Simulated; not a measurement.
Level of theory: DFT PBE, scalar-relativistic, plane waves, PAW. Settings: cutoff 420 eV, Γ-centred meshes spaced at most about 0.3 Å⁻¹, and about 0.25 Å⁻¹ or finer for metals (2π included), Gaussian smearing. No spin polarisation.

Each guess is relaxed in cell and atoms at zero pressure, on a coarse mesh first where it starts far from rest and then on a converged one. The steps can't lower the symmetry of the start, but it can rise. Energies are static (0 K, no zero-point motion).

Two unrelaxed guesses for Be2N:

A.

```
CELL_PARAMETERS angstrom
-2.15068 2.15068 3.39173
2.15068 -2.15068 3.39173
2.15068 2.15068 -3.39173
ATOMIC_POSITIONS crystal
Be 0.99838 0.62500 0.87338
Be 0.37500 0.24838 0.37338
Be 0.75162 0.12500 0.12662
Be 0.87500 0.00162 0.62662
N 0.00000 0.00000 0.00000
N 0.75000 0.25000 0.50000
```

B.

```
CELL_PARAMETERS angstrom
0.00000 2.15640 2.15640
2.15640 0.00000 2.15640
2.15640 2.15640 0.00000
ATOMIC_POSITIONS crystal
Be 0.25000 0.25000 0.25000
Be 0.75000 0.75000 0.75000
N 0.00000 0.00000 0.00000
```

Question: Which guess leads to the lower structure, and by how much?

Answer: A ends lower, by 0.41 eV/atom. A: I-42d at 10.5 Å³/atom → I-42d at 11.2 Å³/atom; B: Fm-3m at 6.7 Å³/atom → Fm-3m (anti-fluorite type) at 7.2 Å³/atom. Counting N atoms around Be (those within 1.25 times the shortest such distance or 1.15 times the sum of covalent radii), the end of A has Be 2 and the end of B has Be 4. End of A. Conventional cell: a = 4.061 Å, c = 8.143 Å. Around Be lie 2 N at 1.60 Å; N has 4 Be at 1.60 Å. End of B. Conventional cell: a = 4.413 Å. Be has 4 N at 1.91 Å and 6 Be at 2.21 Å; N is surrounded by 8 Be at 1.91 Å.

Ends held by symmetry can be saddle points. Neither end is the lowest form computed: that has the anti-cadmium chloride type, space group R-3m (No. 166) and lies 163 meV/atom below the better end. In Fm-3m an odd number of electrons in the primitive cell allows no gap without spin; a larger cell or a magnetic state could open one. Some types were kept out of the candidates beforehand, so the set may lack a known form.
